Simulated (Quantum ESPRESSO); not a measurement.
## AlCl: dielectric tensor and Born charges under several settings

```
Al Cl
1.0
     3.97988    0.00000    0.00000
    -1.98994    3.44668    0.00000
     0.00000    0.00000    6.52858
Al Cl
2 2
Direct
  0.33333 0.66667 0.00000
  0.66667 0.33333 0.50000
  0.33333 0.66667 0.38500
  0.66667 0.33333 0.88500
```

The cell was built by a generator and needn't be a form met in nature.

All runs used Quantum ESPRESSO 7.5; potentials PseudoDojo 0.4.1 SR PBEsol standard; given cell; no spin polarisation; cutoff 789 eV; occupations smeared at first, fixed for the response.

| level | k mesh (s: shifted) | pressure (GPa) | ε∞ (diagonal) | Born charge of atom 1 (e) | sum of the Born charges (e) |
| --- | --- | --- | --- | --- | --- |
| PBEsol | 4 × 4 × 2s | ? | ? | ? | ? |
| PBEsol | 6 × 6 × 2s | 16.0 | 45.42, 45.42, 41.57 | 2.16 | -0.51 |
| PBEsol | 8 × 8 × 4s | 15.7 | 49.45, 49.45, 26.83 | 2.09 | 0.07 |
| PBEsol | 10 × 10 × 6s | 15.7 | 30.42, 30.42, 41.36 | 2.66 | 0.02 |

Problem. What stands in the row left open?

Solution. Pressure 15.2 GPa; ε∞ 20.36, 20.36, 21.60; Born charge of atom 1 2.63 e; sum of the Born charges 0.29 e.

Caveats: some runs use coarse meshes; the cell is more than 3 GPa from zero pressure, which shifts response properties.

For the row left open. Caveat: the k mesh is coarse (spacing up to 0.48 Å⁻¹), so the values aren't converged; the mesh is thin for the dielectric tensor, Born charges and intensities, which usually come out too large; the cell is more than 3 GPa from zero pressure, which shifts response properties; the Born charges break their sum rule by 0.29 e, a sign of too thin a mesh.

Time and hardware: 4 timed runs behind this (inputs of 4 atoms) took 60 s to 10 min of wall time each, on one thread of Intel Xeon Platinum 8259CL (Skylake/Cascade Lake). The hosts were shared with other jobs, which can slow a run.
